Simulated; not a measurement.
# Relaxing SbRu in the rocksalt type

First guess:

```xyz
2
Lattice="0.0000 2.7188 2.7188 2.7188 0.0000 2.7188 2.7188 2.7188 0.0000" Properties=species:S:1:pos:R:3 pbc="T T T"
Ru    0.0000    0.0000    0.0000
Sb    2.7188    2.7188    2.7188
```

Method: DFT, PBE, PAW with the program's default frozen-core files, scalar-relativistic.

Cell and atoms relax within the symmetry of the start on a 12×12×12 k mesh with 0.08 eV Fermi–Dirac smearing.

The start is built from a prototype, known or not as a phase of this compound; the cutoff is 420 eV.

Spin polarisation is left out, and whether a magnetic state lies lower isn't shown here.

Spin–orbit coupling is left out, though it moves levels of the heavy atoms by tenths of an eV or more.

Task: What is the pressure of the first guess?

Result: -3.39 GPa.

Task: What does it relax to?

Result: a = 5.388 Å, b = 5.388 Å, c = 5.388 Å, α = 90.00°, β = 90.00°, γ = 90.00° (conventional cell), 19.56 Å³ per atom:
Space group Fm-3m (No. 225). a = 5.388 Å, b = 5.388 Å, c = 5.388 Å, α = 90.00°, β = 90.00°, γ = 90.00°
```
atom  site  symmetry       x       y       z
  Ru    4a      m-3m  0.0000  0.0000  0.0000
  Sb    4b      m-3m  0.5000  0.0000  0.0000
```

Task: How much energy does the relaxation release?

Result: 6 meV/atom.

Run time: the run behind this (2 atoms in its input) needed 12 s of wall time on one thread of Arm Neoverse V2, with a peak memory of 0.36 GiB. The command was `dft run input.yaml --threads 1 --pin off --max-ram 2048MiB --backend cpu --events-out ev --progress --plain --runs-dir out`. The host was shared, so the time is rough. The program was a development build.
